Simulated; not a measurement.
Program: an electronic-structure code.

Input file:

```yaml
crystal:
  lattice:
    - [6.82, 0.0, 0.0]
    - [-3.41, 5.906293, 0.0]
    - [0.0, 0.0, 14.9]
  atoms:
    - { symbol: Ti, position: [0.00304657, -0.00453021, 0.16605463] }
    - { symbol: S, position: [0.33575881, 0.16293762, 0.2622927] }
    - { symbol: S, position: [0.15750361, 0.32760149, 0.07253043] }
    - { symbol: Ti, position: [0.00238319, 0.50572731, 0.16594416] }
    - { symbol: S, position: [0.33596897, 0.6709154, 0.2622784] }
    - { symbol: S, position: [0.16682492, 0.83224175, 0.06739484] }
    - { symbol: Ti, position: [0.47305011, -0.01432055, 0.16321583] }
    - { symbol: S, position: [0.86585491, 0.18161302, 0.2688968] }
    - { symbol: S, position: [0.6669013, 0.33091023, 0.07265264] }
    - { symbol: Ti, position: [0.50562367, 0.50244906, 0.16479596] }
    - { symbol: S, position: [0.82911446, 0.66353708, 0.26361196] }
    - { symbol: S, position: [0.6668278, 0.83378375, 0.07250064] }
    - { symbol: C, position: [0.85564897, 0.17588868, 0.37969749] }
    - { symbol: H, position: [0.84913863, 0.0327413, 0.41464317] }
    - { symbol: H, position: [0.84341318, 0.30906977, 0.41489976] }
basis:
  ecutwfc: 420.0
kpoints:
  mp_grid: { grid: [3, 3, 1] }
hamiltonian:
  xc: pbe
scf:
  occupations: { method: gaussian, width: 0.05 }
  lower_state_search: "off"
  max_iter: 2
neb:
  images: 3
  f_tol: 0.05
  max_iterations: 8
  order_check: false
  final_atoms:
    - { symbol: Ti, position: [0.0023832, 0.00572733, 0.16594416] }
    - { symbol: S, position: [0.33596898, 0.17091542, 0.2622784] }
    - { symbol: S, position: [0.16682493, 0.33224177, 0.06739484] }
    - { symbol: Ti, position: [0.00304658, 0.49546981, 0.16605463] }
    - { symbol: S, position: [0.33575882, 0.66293764, 0.2622927] }
    - { symbol: S, position: [0.15750362, 0.82760151, 0.07253043] }
    - { symbol: Ti, position: [0.50562368, 0.00244908, 0.16479596] }
    - { symbol: S, position: [0.82911447, 0.1635371, 0.26361196] }
    - { symbol: S, position: [0.66682781, 0.33378377, 0.07250064] }
    - { symbol: Ti, position: [0.47305012, 0.48567947, 0.16321583] }
    - { symbol: S, position: [0.86585492, 0.68161304, 0.2688968] }
    - { symbol: S, position: [0.66690131, 0.83091025, 0.07265264] }
    - { symbol: C, position: [0.85564898, 0.6758887, 0.37969749] }
    - { symbol: H, position: [0.84913864, 0.53274132, 0.41464317] }
    - { symbol: H, position: [0.84341319, 0.80906979, 0.41489976] }
```

Command:

```bash
$ dft run input.yaml --threads 2 --pin off --max-ram 5120MiB --backend cpu --events-out ev --progress --plain --runs-dir out
```

Q: What does the program answer?

A: The run did not converge.

```
[...]
Error: did not converge after 2 iterations: dr2 = 9.01e-2 (threshold 1.00e-7), under the density mixer `msr1`, which `scf.mixing.algorithm: auto` chose by the deck's other keys (type `scf.mixing.algorithm: msr1` to keep it); raise `scf.max_iter`, which need not help a stalled SCF, or adjust the mixing (`scf.mixing`) or, under a smearing, its width (`scf.occupations.width`, in either direction: another width is another result); this run sums exchange and correlation on more points than the dense …
```

Cost: the run behind this (15 atoms in its input, 2 SCF iterations) lasted 3.6 s of wall time on 2 threads of Intel Xeon Platinum 8375C (Ice Lake), with a peak memory of 0.89 GiB. The host was shared, and the program was a development build.
